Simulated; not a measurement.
## Relaxing Zr3Si

The calculation used DFT PBE, scalar-relativistic, plane waves, PAW.

Zr3Si was placed on the TiAl3 (D0_22) structure type (I4/mmm, No. 139), with Si in place of Ti, Zr in place of Al, at a guessed volume.

The final relaxation ran on this input, with the default PAW datasets:

```yaml
crystal:
  lattice:
    - [-2.0834397677, 2.0834397677, 4.6539174033]
    - [2.0834397677, -2.0834397677, 4.6539174033]
    - [2.0834397677, 2.0834397677, -4.6539174033]
  atoms:
    - { symbol: Zr, position: [0.5, 0.5, 0.0] }
    - { symbol: Zr, position: [0.25, 0.75, 0.5] }
    - { symbol: Zr, position: [0.75, 0.25, 0.5] }
    - { symbol: Si, position: [0.0, 0.0, 0.0] }
basis:
  ecutwfc: 420
kpoints:
  mp_grid: { grid: [16, 16, 16] }
hamiltonian:
  xc: pbe
scf:
  occupations: { method: gaussian, width: 0.1 }
output:
  forces: true
  stress: true
  eigenvalues: true
relax:
  adjacent_minimum: "off"
  f_tol: 0.01
  max_steps: 80
  cell: { stress_tol: 0.05 }
```

Launched as:

```bash
dft run input.yaml --threads 1 --pin off --max-ram 2560MiB --backend cpu --events-out ev --progress --plain --runs-dir out
```

Time: 3.1 min on 1 thread of Intel(R) Xeon(R) Platinum 8259CL CPU @ 2.50GHz (Skylake/Cascade Lake), with other jobs on the host, peak memory 0.86 GiB.

End of the output:

```
SCF converged after 5 iterations
Free energy (F): -13188.600483 eV
Harris-Foulkes:  -13188.600483 eV  (|F-HF|=3.64e-12)
Internal energy: -13188.581303 eV  (E = F + TS)
E sigma→0 (E₀):  -13188.590893 eV
Entropy (-TS):   -0.019180 eV (-4.795 meV/atom)
Fermi energy:    13.963421 eV
--- Per-component energies (eV) ---
  E_band       = -257.316136
  E_kinetic    = 1042.875107
  E_local      = -2001.184490  (includes V_loc(G=0)·N_el)
  E_nonlocal   = 266.440251
  E_hartree    = 650.291639
  E_xc         = -541.623228
  E_vxc        = -621.657913  (∫ρ·V_xc dr)
  E_paw        = -9375.325224  (= ΣΔE_a)
  E_vpaw       = -244.372443  (= ΣTr[D̂ρ^β])
  E_aug_tail   = 0.000082  (compensation charges beyond the density's cutoff)
  E_ewald      = -3230.055441
  E_smearing   = -0.019180  (= −TS)
  E_closure    = 0.000000  (closes the sum)
  Σ components = -13188.600483   (vs F -13188.600483, Δ=0.00e0)
--- Forces (eV/Å), atoms counted from 1 ---
  atom   1  Zr     0.00000000     0.00000000     0.00000000
  atom   2  Zr     0.00000000     0.00000000     0.00000000
  atom   3  Zr     0.00000000     0.00000000     0.00000000
  atom   4  Si     0.00000000     0.00000000     0.00000000
  max |Σ_I F_I| component: 1.24e-29 eV/Å
--- Stress (GPa, compression-positive) ---
       -0.015981       0.000000       0.000000
        0.000000      -0.015981       0.000000
        0.000000       0.000000      -0.007486
  P = ⅓ Tr σ = -0.0131 GPa (-0.131 kbar)
--- Relaxed structure (3 steps of the walk, 3 accepted, 1 SCFs on fresh bases) ---
  F+E_penalty+E_count = -13188.60048332 eV   max|allowed force component| = 9.516e-30 eV/Å   (the final SCF, on the basis selected at the relaxed cell)
  cell:  # Å, volume = 81.1325 Å³
    - [-2.094724, 2.094724, 4.622549]
    - [2.094724, -2.094724, 4.622549]
    - [2.094724, 2.094724, -4.622549]
  atoms:
    - { symbol: Zr, position: [0.5, 0.5, 0.000000] }
    - { symbol: Zr, position: [0.25, 0.75, 0.5] }
    - { symbol: Zr, position: [0.75, 0.25, 0.5] }
    - { symbol: Si, position: [0.000000, 0.000000, 0.000000] }
```

Total energies depend on the potentials used, so only differences within one code and one set of settings carry meaning.

The result has space group I4/mmm (No. 139). Around Zr on Wyckoff site b (1 atom of the primitive cell) lie 4 Si at 2.96 Å and 8 Zr at 3.12 Å; around Zr on Wyckoff site d (2 atoms of the primitive cell) lie 8 Zr at 2.96–3.12 Å and 4 Si at 3.12 Å; around Si lie 12 Zr at 2.96–3.12 Å.

Against the elements it lies at -0.32 eV/atom. Formation energies are uncorrected and refer to the elements' standard structures at the same level.

For metals, differences of a few meV/atom aren't resolved.

A structure relaxed within its symmetry needn't be a true minimum.